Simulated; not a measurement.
This input for ZrAs in the WC-type structure was spoiled on purpose:

```yaml
crystal:
  lattice:
    - [3.684831268138, -2.886743565736e-11, 0.0]
    - [-1.842415634044, 3.191157486881, 0.0]
    - [0.0, 0.0, 3.5357155332]
  atoms:
    - { symbol: Zr, position: [-3.700743415525e-17, 0.0, 0.0] }
    - { symbol: As, position: [0.6666666666667, 0.3333333333333, 0.5] }
basis:
  ecutwfc: 420
  ecutrho_ratio: 4
kpoints:
  mp_grid: { grid: [1, 1, 1] }
hamiltonian:
  xc: pbe
scf:
  occupations: { method: gaussian, width: 0.05 }
  max_iter: 80
output:
  forces: true
  stress: true
```

Launched as:
```sh
dft run input.yaml --threads 2 --pin off --max-ram 2662MiB --backend cpu --events-out ev --progress --plain --runs-dir out
```

What the program printed:

```
SCF iter   1: F=—  HF=-9036.514092 eV  |F-HF|=—  |Δ(HF+E_count)|=         —  Δρ=7.61e-2  dr2=3.38e0
SCF iter   2: F=—  HF=-9036.249597 eV  |F-HF|=—  |Δ(HF+E_count)|=   2.64e-1  Δρ=4.71e-2  dr2=1.44e0
SCF iter   3: F=—  HF=-9035.919426 eV  |F-HF|=—  |Δ(HF+E_count)|=   3.30e-1  Δρ=2.13e-2  dr2=1.02e-1
SCF iter   4: F=—  HF=-9035.952748 eV  |F-HF|=—  |Δ(HF+E_count)|=   3.33e-2  Δρ=3.54e-3  dr2=3.59e-3
SCF iter   5: F=—  HF=-9035.953590 eV  |F-HF|=—  |Δ(HF+E_count)|=   8.42e-4  Δρ=7.33e-4  dr2=1.57e-4
SCF iter   6: F=—  HF=-9035.953721 eV  |F-HF|=—  |Δ(HF+E_count)|=   1.31e-4  Δρ=1.49e-4  dr2=6.93e-6
SCF iter   7: F=—  HF=-9035.953736 eV  |F-HF|=—  |Δ(HF+E_count)|=   1.50e-5  Δρ=2.98e-5  dr2=2.03e-7
SCF iter   8: F=-9035.953736 eV  HF=-9035.953736 eV  |F-HF|=1.92e-9  |Δ(HF+E_count)|=   4.21e-7  Δρ=5.92e-6  dr2=1.24e-8
```

```
SCF 1 converged in 8 iterations: F = -9035.953736 eV  dr2 = 1.24e-8
SCF converged after 8 iterations
Free energy (F): -9035.953736 eV
E sigma→0 (E₀):  -9035.939632 eV
Entropy (-TS):   -0.028209 eV (-14.105 meV/atom)
Fermi energy:    13.274190 eV
--- Forces (eV/Å), atoms counted from 1 ---
  atom   1  Zr     0.00000000     0.00000000     0.00000000
  atom   2  As     0.00000000     0.00000000     0.00000000
--- Stress (GPa, compression-positive) ---
       25.338389       0.000000       0.000000
        0.000000      25.338389       0.000000
        0.000000       0.000000     -36.999902
  P = ⅓ Tr σ = 4.5590 GPa (45.590 kbar)
```

Problem. What is wrong with it?

Solution. One k-point for a small cell. Against the sound input: kpoints.mp_grid.grid: [10, 10, 10] → [1, 1, 1] (the cap on iterations is only a precaution).

The run converged all the same, so nothing but a comparison shows the fault. Its energy lies 3019 meV/atom from the sound one. It ran for 0.32 s on 2 threads of Arm Neoverse V2 (shared host), peak memory 0.27 GiB. The run before the change (PBE, 420 eV, 10×10×10 mesh) gave:

| run | P (GPa) | gap on the mesh (eV) | cell moment (μB) | largest force component (eV/Å) |
| --- | --- | --- | --- | --- |
| sound | 0.0 | metal | – | 0.000 |
| spoiled | 4.6 | metal | – | 0.000 |

The start was a prototype's sites filled with these elements. The Crystallography Open Database lists the compound in space group P63/mmc, so this is a trial structure.

Of that run: The cell is a metal with an odd number of electrons, and spin polarisation wasn't tried.
